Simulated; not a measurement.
**Two states of VCrO$_{3}$**

```xyz
5
Lattice="5.0134 0.0000 0.0000 2.3975 4.9003 0.0000 -2.4299 1.1580 4.1705" Properties=species:S:1:pos:R:3 pbc="T T T"
O    -0.0444    2.2268    4.0525
V     1.2220    5.5772    3.5533
O     0.5193    4.3936    2.3472
O     2.7080    4.0030    0.8645
Cr    1.2608    2.5205    1.5064
```

The numbers come from plane-wave PAW DFT: r2SCAN, 500 eV, 5×4×4 (shifted by 0.5, 0.5, 0.5 steps) k points, fermi-dirac occupations (width 0.1 eV). Nothing was relaxed.

State A: V2 down, Cr5 up (collinear spin). State B: V2 up, Cr5 up (collinear spin).

Problem. Compare the two self-consistent states.

Solution. State A is lower by 2.2 meV an atom at zero smearing; in free energy at this smearing B lies +1.6 meV an atom from A.

```csv
state,free energy (meV/atom),largest moment in a small sphere (μB),net moment (μB/cell),gap on mesh (eV),pressure (GPa),largest force (eV/Å)
A,0.0,3.29,3.00,1.09,-19.7,3.99
B,1.6,3.33,5.00,0.76,-18.9,3.83
```

Origin: a known structure type with other elements, at an estimated volume, so it need not be a known compound. Caveats: an odd or shifted mesh can miss the band edges, so this level's true gap may be smaller; atoms or cell far from equilibrium.

Timing: two timed runs behind this (inputs of 5 atoms) took 2.5 min of wall time each, on one thread of Arm Neoverse V2. Launch command: `dft run input.yaml --threads 1 --pin off --max-ram 2560MiB --backend cpu --events-out ev --progress --plain --runs-dir out`. The hosts were shared with other jobs. The program was a development build.
